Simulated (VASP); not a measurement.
Si4HO8 (a cell with a defect): single point with r2SCAN

Si4HO8 (a cell with a defect):

```
CELL_PARAMETERS angstrom
7.40000 0.00000 0.00000
0.00000 7.40000 0.00000
0.00000 0.00000 7.40000
ATOMIC_POSITIONS crystal
Si 0.00000 0.00000 0.00000
Si 0.00000 0.50000 0.50000
Si 0.50000 0.50000 0.00000
Si 0.50000 0.00000 0.50000
Si 0.75000 0.25000 0.75000
Si 0.25000 0.25000 0.25000
Si 0.25000 0.75000 0.75000
Si 0.75000 0.75000 0.25000
O 0.12500 0.12500 0.12500
O 0.87500 0.37500 0.62500
O 0.37500 0.62500 0.87500
O 0.62500 0.87500 0.37500
O 0.37500 0.87500 0.62500
O 0.87500 0.62500 0.37500
O 0.62500 0.37500 0.87500
O 0.12500 0.62500 0.62500
O 0.87500 0.87500 0.12500
O 0.37500 0.12500 0.37500
O 0.37500 0.37500 0.12500
O 0.87500 0.12500 0.87500
O 0.62500 0.12500 0.62500
O 0.12500 0.87500 0.87500
O 0.12500 0.37500 0.37500
O 0.62500 0.62500 0.12500
H 0.44189 0.50000 0.50000
H 0.55811 0.50000 0.50000
```

The cell was built by a generator and needn't be a form met in nature.

* Program: VASP 6.6.1
* Task: single point
* Functional: r2SCAN
* Potentials or basis: VASP PAW PBE potentials, release 64 (Si, O, H)
* Cutoff: 450 eV
* k mesh: 2 × 2 × 2
* Occupations: gaussian, width 0.02 eV
* Spin: no spin polarisation
* Further INCAR settings: ALGO = Normal; EDIFF = 1e-06; NBANDS = 84

The largest force is 2.992 eV/Å and the band gap on the k mesh is 6.29 eV, indirect (least direct gap 6.31 eV).

Forces in eV/Å, atoms in the order of the input:
```
Si   0.000  0.000  0.000
Si   0.000  0.000  0.000
Si   0.000  0.000  0.000
Si   0.000  0.000  0.000
Si  -0.098 -0.051  0.051
Si   0.098 -0.051 -0.051
Si   0.098  0.051  0.051
Si  -0.098  0.051 -0.051
O   -0.010  0.007  0.007
O    0.032  0.034 -0.034
O   -0.036  0.015  0.029
O    0.036  0.029 -0.015
O   -0.036  0.029  0.015
O    0.032 -0.034  0.034
O    0.036 -0.015  0.029
O   -0.032 -0.034 -0.034
O    0.010 -0.007  0.007
O   -0.036 -0.029 -0.015
O   -0.036 -0.015 -0.029
O    0.010  0.007 -0.007
O    0.036 -0.029  0.015
O   -0.010 -0.007 -0.007
O   -0.032  0.034  0.034
O    0.036  0.015 -0.029
H    2.992  0.000  0.000
H   -2.992  0.000  0.000
```

Levels at points of the mesh, in eV from the valence-band top:
| k point | band 61 | band 62 | band 63 | band 64 | band 65 | band 66 | band 67 | band 68 | band 69 | band 70 |
| --- | --- | --- | --- | --- | --- | --- | --- | --- | --- | --- |
| (0.00, 0.00, 0.00) | -0.69 | -0.69 | -0.02 | -0.02 | -0.02 | 6.29 | 8.10 | 8.80 | 8.80 | 8.92 |
| (0.50, 0.00, 0.00) | -0.47 | -0.42 | -0.42 | -0.37 | -0.37 | 6.81 | 7.43 | 8.62 | 9.14 | 9.14 |
| (0.00, 0.50, 0.00) | -0.49 | -0.41 | -0.40 | -0.38 | -0.38 | 7.00 | 7.42 | 8.30 | 9.13 | 9.24 |
| (0.50, 0.50, 0.00) | -0.75 | -0.28 | -0.28 | -0.26 | -0.25 | 7.39 | 7.81 | 7.87 | 8.47 | 8.97 |
| (0.00, 0.50, 0.50) | -0.75 | -0.29 | -0.29 | -0.25 | -0.24 | 7.79 | 7.79 | 7.88 | 8.42 | 8.45 |
| (0.50, 0.50, 0.50) | -1.02 | -0.03 | -0.03 | -0.02 | 0.00 | 7.65 | 8.33 | 8.33 | 8.49 | 8.56 |

Run time: 16 min on 1 thread of Intel(R) Xeon(R) Platinum 8488C (Sapphire Rapids) (shared host), peak memory 0.47 GiB.

Caveat: the k mesh is coarse (spacing up to 0.42 Å⁻¹), so the values aren't converged; the PAW data sets were made with another functional, which shifts forces and pressure a little. r2SCAN opens gaps a little over a GGA but as a rule still falls short of measured ones.
